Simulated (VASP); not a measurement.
# Te: structure and properties in VASP, part 2 of 4

What structure does Te take at this level, and what are its properties? The start is a computed cell from the Materials Project.

VASP 6.6.1; optB86b-vdW; plane waves and PAW (Te).

Still holding for the runs below: The k-mesh is coarse for a metal.

So far. Step 2 (Relaxing cell and atoms (optB86b-vdW)): It ends with a largest force of 0.010 eV/Å and a pressure of 0.02 GPa.

## Step 3: Second relaxation

A relaxation keeps the plane waves of the cell it began with, so it is repeated from the new cell, on a basis made for it.

Contents of INCAR:

```
SYSTEM = Te
PREC = Accurate
ENCUT = 400
EDIFF = 1E-06
NELM = 100
ISMEAR = 0
SIGMA = 0.05
LREAL = .FALSE.
ALGO = Normal
GGA = MK
AGGAC = 0
LUSE_VDW = .TRUE.
PARAM1 = 0.1234
PARAM2 = 1
LASPH = .TRUE.
NBANDS = 15
LORBIT = 11
LWAVE = .FALSE.
LCHARG = .FALSE.
KPAR = 2
IBRION = 2
NSW = 60
ISIF = 3
EDIFFG = -0.01
```

Contents of POSCAR:

```
Te
1.0
    3.7912755615     -2.1565374424      0.0128929789
    3.7912755615      2.1565374424      0.0128929789
   -0.0730910830      0.0000000000      5.9295237787
Te
3
Direct
    0.6843776954      0.6843776954      0.6639849155
    0.3156223046      0.3156223046      0.3360150845
    0.0000000000      0.0000000000      0.0000000000
```

Contents of KPOINTS:

```
Automatic mesh
0
Gamma
7 7 5
0 0 0
```

Potentials, in the order of the species: Te (PBE family, release 64).

Command:

```bash
$ mpirun -np 2 vasp_std
```

Log:

```text
[banner, memory and clock lines left out]
running    2 mpi-ranks, on    1 nodes
 distrk:  each k-point on    1 cores,    2 groups
 distr:  one band on    1 cores,    1 groups

 POSCAR found type information on POSCAR Te
 POSCAR found :  1 types and       3 ions
 [... a notice as in an earlier step ...]

 [... a notice as in an earlier step ...]

 LDA part: xc-table for (Slater+PW92), standard interpolation
 POSCAR, INCAR and KPOINTS ok, starting setup
 FFT: planning ... GRIDC
 FFT: planning ... GRID_SOFT
 FFT: planning ... GRID
 WAVECAR not read
 entering main loop
       N       E                     dE             d eps       ncg     rms          rms(c)
DAV:   1     0.651770927854E+02    0.65177E+02   -0.55281E+03  2160   0.765E+02
DAV:   2    -0.300016871665E+00   -0.65477E+02   -0.62405E+02  2924   0.129E+02
DAV:   3    -0.383535915032E+01   -0.35353E+01   -0.35088E+01  2468   0.330E+01
DAV:   4    -0.389345174563E+01   -0.58093E-01   -0.58067E-01  3236   0.519E+00
DAV:   5    -0.389414005950E+01   -0.68831E-03   -0.68830E-03  2742   0.467E-01    0.131E+01
DAV:   6    -0.389495786286E+01   -0.81780E-03   -0.15915E-02  2741   0.758E-01    0.802E+00
DAV:   7    -0.390056268465E+01   -0.56048E-02   -0.17636E-02  2678   0.915E-01    0.298E-01
DAV:   8    -0.390040788521E+01    0.15480E-03   -0.18245E-03  2678   0.275E-01    0.118E-01
DAV:   9    -0.390038995137E+01    0.17934E-04   -0.31272E-04  2755   0.109E-01    0.607E-02
DAV:  10    -0.390041085665E+01   -0.20905E-04   -0.87090E-05  2664   0.551E-02    0.236E-02
DAV:  11    -0.390041145506E+01   -0.59841E-06   -0.12702E-05  2755   0.219E-02    0.631E-03
DAV:  12    -0.390041183127E+01   -0.37621E-06   -0.10882E-06  2039   0.728E-03
   1 F= -.39004118E+01 E0= -.38994932E+01  d E =-.390041E+01
 curvature:   0.00 expect dE= 0.000E+00 dE for cont linesearch  0.000E+00
 trial: gam= 0.00000 g(F)=  0.904E-05 g(S)=  0.161E-04 ort = 0.000E+00 (trialstep = 0.100E+01)
 search vector abs. value=  0.251E-04
 reached required accuracy - stopping structural energy minimisation
```

Run time: 38 s. Hardware: 2 MPI ranks of Intel Xeon 6975P-C (Granite Rapids), shared host; peak memory 0.8 GiB; 73 s of CPU time.

OUTCAR, selected parts (step 3):

```text
  LATTYP: Found a base centered monoclinic cell.
 ALAT       =     7.5825949680
 B/A-ratio  =     0.5688125112
 C/A-ratio  =     0.7820507716
 COS(beta)  =    -0.0089252098

The static configuration has the point symmetry C_2h.

 Found     72 irreducible k-points:

   dimension x,y,z NGX =    28 NGY =   28 NGZ =   40
   dimension x,y,z NGXF=    56 NGYF=   56 NGZF=   80

   ENCUT  =  400.0 eV  29.40 Ry    5.42 a.u.   7.11  7.11  9.67*2*pi/ulx,y,z

   NELECT =      18.0000    total number of electrons

 E-fermi :   6.5318

 k-point     1 :       0.0000    0.0000    0.0000
  band No.  band energies     occupation
    ...
      5       3.9531      2.00000
      6       4.2987      2.00000
      7       4.4481      2.00000
      8       4.7342      2.00000
      9       4.8204      2.00000
     10       7.5338      0.00000
     11       7.5365      0.00000
     12       8.0626      0.00000
     13      11.4430      0.00000
     14      11.6737      0.00000
    ...

 k-point     2 :       0.1429   -0.0000   -0.0000
  band No.  band energies     occupation
    ...
      5       3.1935      2.00000
      6       3.5041      2.00000
      7       5.2090      2.00000
      8       5.3997      2.00000
      9       6.3451      2.00000
     10       6.6679      0.00012
     11       7.3109      0.00000
     12       7.6984      0.00000
     13      10.7464      0.00000
     14      11.4808      0.00000
    ...

Total vdW correction in eV:      3.4559327

  Total        0.0020708     -0.0020395      0.0295565      0.0000000      0.0000000     -0.0076592
  in kB        0.0342168     -0.0336994      0.4883747      0.0000000      0.0000000     -0.1265563
  external PRESSURE =       0.1629640 kB  Pullay stress =       0.0000000 kB

  energy-cutoff  :      400.00
  volume of cell :       96.96
      direct lattice vectors                 reciprocal lattice vectors
     3.791275562 -2.156537442  0.012892979     0.131876207 -0.231853150  0.001625590
     3.791275562  2.156537442  0.012892979     0.131876207  0.231853150  0.001625590
    -0.073091083  0.000000000  5.929523779    -0.000573495  0.000000000  0.168640538

 POSITION                                       TOTAL-FORCE (eV/Angst)
 -----------------------------------------------------------------------------------
      5.14080      0.00000      3.95476        -0.009357      0.000000      0.002485
      2.36866      0.00000      2.00055         0.009357      0.000000     -0.002485
      0.00000      0.00000      0.00000         0.000000      0.000000      0.000000
 -----------------------------------------------------------------------------------
    total drift:                                0.000000      0.000000     -0.000000

  FREE ENERGIE OF THE ION-ELECTRON SYSTEM (eV)
  ---------------------------------------------------
  free  energy   TOTEN  =        -3.9004118313 eV

  energy  without entropy=       -3.8985746317  energy(sigma->0) =       -3.89949323

Total vdW correction in eV:      3.4558817

[... 4 parts as in an earlier step ...]

[... 7 further parts left out ...]
```

Little changed from the start: no atom moved by 0.005 Å and no cell edge by 0.1 %.

This step gave:

* energy at zero smearing: -3.899 eV
* pressure: 0.01630 GPa
* SCF cycles over all ionic steps: 12

It ends with a largest force of 0.010 eV/Å and a pressure of 0.02 GPa. The volume moved by under 0.01 %: the run met its threshold at the first step.

## Step 4: Density, ELF and potential (optB86b-vdW)

A single point on the relaxed cell gives a clean self-consistent state, with density, ELF and potential written out.

INCAR: that of step 3 with these lines changed.

```diff
@@ -18,7 +18,5 @@
 LWAVE = .FALSE.
-LCHARG = .FALSE.
-KPAR = 2
-IBRION = 2
-NSW = 60
-ISIF = 3
-EDIFFG = -0.01
+LCHARG = .TRUE.
+ISIF = 2
+LELF = .TRUE.
+LVHAR = .TRUE.
```

POSCAR is that of step 3.

KPOINTS is that of step 3.

Command:

```bash
$ mpirun -np 2 vasp_std
```

Log:

```text
[banner, memory and clock lines left out]
running    2 mpi-ranks, on    1 nodes
 distrk:  each k-point on    2 cores,    1 groups
 distr:  one band on    1 cores,    2 groups

 POSCAR found type information on POSCAR Te
 POSCAR found :  1 types and       3 ions
 [... a notice as in an earlier step ...]

 [... a notice as in an earlier step ...]

 LDA part: xc-table for (Slater+PW92), standard interpolation
|                                                                             |
|           W    W    AA    RRRRR   N    N  II  N    N   GGGG   !!!           |
|           W    W   A  A   R    R  NN   N  II  NN   N  G    G  !!!           |
|           W    W  A    A  R    R  N N  N  II  N N  N  G       !!!           |
|           W WW W  AAAAAA  RRRRR   N  N N  II  N  N N  G  GGG   !            |
|           WW  WW  A    A  R   R   N   NN  II  N   NN  G    G                |
|           W    W  A    A  R    R  N    N  II  N    N   GGGG   !!!           |
|                                                                             |
|     The number of bands has been changed from the values supplied in        |
|     The orbitals not found in the WAVECAR file will be initialized with     |
|     random numbers, which is usually adequate. For correlated               |
|     calculations, however, you should redo the groundstate calculation.     |
|     I found NBANDS = 15. Now, NBANDS = 16.                                  |
|                                                                             |

 POSCAR, INCAR and KPOINTS ok, starting setup
 FFT: planning ... GRIDC
 FFT: planning ... GRID_SOFT
 FFT: planning ... GRID
 WAVECAR not read
 entering main loop
       N       E                     dE             d eps       ncg     rms          rms(c)
DAV:   1     0.632902318916E+02    0.63290E+02   -0.54706E+03  2304   0.716E+02
DAV:   2    -0.513472555559E+00   -0.63804E+02   -0.60999E+02  3128   0.123E+02
DAV:   3    -0.384120075358E+01   -0.33277E+01   -0.33029E+01  2752   0.306E+01
DAV:   4    -0.389365800020E+01   -0.52457E-01   -0.52452E-01  3656   0.467E+00
DAV:   5    -0.389414854713E+01   -0.49055E-03   -0.49055E-03  2936   0.369E-01    0.131E+01
DAV:   6    -0.389496816609E+01   -0.81962E-03   -0.15328E-02  3112   0.708E-01    0.802E+00
DAV:   7    -0.390056489725E+01   -0.55967E-02   -0.17274E-02  2968   0.860E-01    0.301E-01
DAV:   8    -0.390040637697E+01    0.15852E-03   -0.18229E-03  2952   0.260E-01    0.116E-01
DAV:   9    -0.390038995954E+01    0.16417E-04   -0.29989E-04  3120   0.102E-01    0.604E-02
DAV:  10    -0.390041089188E+01   -0.20932E-04   -0.84773E-05  2888   0.517E-02    0.230E-02
DAV:  11    -0.390041144401E+01   -0.55214E-06   -0.12382E-05  3008   0.205E-02    0.650E-03
DAV:  12    -0.390041184081E+01   -0.39680E-06   -0.10529E-06  2296   0.679E-03
   1 F= -.39004118E+01 E0= -.38994932E+01  d E =-.183721E-02
```

Run time: 26 s. Hardware: 2 MPI ranks; peak memory 0.6 GiB.

From OUTCAR (step 4):

```text
The static configuration has the point symmetry C_2h.

 Found     72 irreducible k-points:

   k-points           NKPTS =     72   k-points in BZ     NKDIM =     72   number of bands    NBANDS=     16

   NELECT =      18.0000    total number of electrons

 E-fermi :   6.5318

 k-point     1 :       0.0000    0.0000    0.0000
  band No.  band energies     occupation
    ...
      5       3.9531      2.00000
      6       4.2987      2.00000
      7       4.4481      2.00000
      8       4.7343      2.00000
      9       4.8204      2.00000
     10       7.5338      0.00000
     11       7.5365      0.00000
     12       8.0626      0.00000
     13      11.4430      0.00000
     14      11.6737      0.00000
    ...

 k-point     3 :       0.2857   -0.0000    0.0000
  band No.  band energies     occupation
    ...
      5       2.3403      2.00000
      6       2.8442      2.00000
      7       4.5536      2.00000
      8       5.7379      2.00000
      9       5.9803      2.00000
     10       6.8970      0.00000
     11       7.2031      0.00000
     12       8.5563      0.00000
     13       9.5723      0.00000
     14      12.1866      0.00000
    ...

Total vdW correction in eV:      3.4559327

  Total        0.0019659     -0.0020698      0.0295373      0.0000000      0.0000000     -0.0076809
  in kB        0.0324836     -0.0341995      0.4880568      0.0000000      0.0000000     -0.1269156
  external PRESSURE =       0.1621136 kB  Pullay stress =       0.0000000 kB

 POSITION                                       TOTAL-FORCE (eV/Angst)
 -----------------------------------------------------------------------------------
      5.14080      0.00000      3.95476        -0.009349      0.000000      0.002478
      2.36866      0.00000      2.00055         0.009349      0.000000     -0.002478
      0.00000      0.00000      0.00000        -0.000000      0.000000      0.000000
 -----------------------------------------------------------------------------------
    total drift:                                0.000000      0.000000     -0.000000

  FREE ENERGIE OF THE ION-ELECTRON SYSTEM (eV)
  ---------------------------------------------------
  free  energy   TOTEN  =        -3.9004118408 eV

  energy  without entropy=       -3.8985746313  energy(sigma->0) =       -3.89949324

Total vdW correction in eV:      3.4558810

[... 11 parts as in an earlier step ...]

[... 2 further parts left out ...]
```

Numbers from this step:

| Property | Result |
| --- | --- |
| SCF cycles | 12 |
| bands | 16 |
| pressure | 0.01621 GPa |

Valence electrons inside each PAW sphere by angular momentum. Sphere charges, by row:

```
atom  s (e)  p (e)  d (e)  tot (e)
 Te1  1.444  1.782  0.044     3.27
 Te2  1.444  1.782  0.044     3.27
 Te3  1.442  1.788  0.042    3.272
```

Electrostatic potential energy in the ac plane of the conventional cell at fractional y = 0.000, with atoms of Te within 0.2 Å of it. With pseudopotentials it is smooth inside the atoms' cores, unlike the true potential.

Ten even steps from '0' (-95 eV) to '9' (4 eV), each cell a mean:
```
015999999999999999730
248999999999999999863
789999999999987799987
999999999999742369999
999999999998410038999
999999999998400038999
999999999999621258999
999999889999875689999
999985346899999999999
999962003799999999999
999951002799999999999
999962003899999999999
999986457999999999999
578999889999999999986
136999999999999999841
015899999999999999720
```
Columns run along a (7.6 Å; values clipped at the 3rd and 97th percentile), rows up along c (5.9 Å), edges of the conventional cell, whose origin can differ from the input's. Atoms in or near the plane, at fractional coordinates: Te at (0.68, 0.66), Te at (0.32, 0.34), Te at (0.00, 0.00).

ELF in the ac plane of the conventional cell at fractional y = 0.000, with atoms of Te within 0.2 Å of it. It is the smooth field of the valence electrons, not physical close to the nuclei.

Values, 9 rows by 16 columns, each cell a mean:
```
0.76 0.84 0.74 0.35 0.07 0.03 0.03 0.05 0.10 0.19 0.31 0.35 0.37 0.57 0.77 0.75
0.75 0.70 0.46 0.16 0.04 0.02 0.03 0.11 0.40 0.68 0.78 0.80 0.77 0.63 0.58 0.68
0.24 0.18 0.10 0.06 0.05 0.04 0.05 0.26 0.74 0.86 0.76 0.72 0.84 0.78 0.43 0.23
0.03 0.04 0.10 0.21 0.33 0.37 0.29 0.28 0.69 0.87 0.80 0.74 0.80 0.71 0.36 0.07
0.02 0.11 0.38 0.65 0.76 0.80 0.79 0.57 0.40 0.63 0.74 0.72 0.61 0.39 0.14 0.03
0.06 0.25 0.66 0.82 0.74 0.72 0.86 0.83 0.43 0.17 0.23 0.23 0.17 0.09 0.05 0.04
0.35 0.37 0.66 0.84 0.80 0.76 0.84 0.78 0.39 0.07 0.03 0.04 0.05 0.11 0.24 0.36
0.77 0.68 0.59 0.65 0.73 0.73 0.63 0.39 0.13 0.04 0.02 0.03 0.12 0.44 0.74 0.81
0.69 0.78 0.70 0.38 0.23 0.21 0.14 0.09 0.06 0.05 0.04 0.05 0.23 0.65 0.83 0.76
```
Columns run along a (7.6 Å), rows up along c (5.9 Å), edges of the conventional cell, whose origin can differ from the input's. Atoms in or near the plane, at fractional coordinates: Te at (0.68, 0.66), Te at (0.32, 0.34), Te at (0.00, 0.00).

Valence density in the ac plane of the conventional cell at fractional y = 0.000, with atoms of Te within 0.2 Å of it. It is the smooth field of the valence electrons, not physical close to the nuclei.

Values in e/Å³, 9 rows by 16 columns, each cell a mean:
```
 0.16  0.46  0.31  0.10  0.04  0.02  0.03  0.04  0.06  0.08  0.11  0.12  0.15  0.26  0.46  0.27
 0.36  0.28  0.14  0.06  0.03  0.02  0.02  0.05  0.13  0.29  0.41  0.43  0.39  0.29  0.28  0.34
 0.08  0.07  0.06  0.05  0.04  0.03  0.03  0.08  0.26  0.48  0.13  0.01  0.45  0.36  0.15  0.09
 0.03  0.04  0.06  0.09  0.13  0.13  0.11  0.12  0.27  0.49  0.25  0.15  0.44  0.29  0.10  0.04
 0.02  0.04  0.12  0.29  0.41  0.43  0.39  0.23  0.17  0.26  0.36  0.36  0.27  0.13  0.05  0.02
 0.04  0.08  0.23  0.45  0.14 -0.05  0.43  0.39  0.14  0.08  0.08  0.09  0.08  0.06  0.04  0.03
 0.13  0.15  0.27  0.48  0.30  0.18  0.45  0.33  0.10  0.04  0.03  0.03  0.04  0.06  0.09  0.12
 0.42  0.37  0.28  0.29  0.35  0.35  0.27  0.14  0.06  0.03  0.02  0.02  0.05  0.13  0.31  0.43
-0.03  0.42  0.35  0.15  0.09  0.08  0.07  0.06  0.05  0.04  0.03  0.04  0.08  0.24  0.46  0.14
```
Columns run along a (7.6 Å), rows up along c (5.9 Å), edges of the conventional cell, whose origin can differ from the input's. Atoms in or near the plane, at fractional coordinates: Te at (0.68, 0.66), Te at (0.32, 0.34), Te at (0.00, 0.00).

In this run the pressure is 0.02 GPa, small enough to go on.

(Continued in part 3 of 4.)

[Lines on the potential files, build, host, timing and source positions are cut from VASP's logs without a mark.]

[Logs are printed without paths, hosts, clocks, repeated set-up lines and the standing remarks that a program may print on its own settings, such as how far it seeks lower states.]

[Hosts, paths, dates, database ids (printed as entryN), source tags and the programs' standing remarks are cut or masked in the printed files.]

[A measured line is paired with the nearest computed mode of its activity, which favours agreement.]

[In band tables of VASP the shares of atoms and orbitals are scaled to a sum of 1 inside the atoms' spheres.]
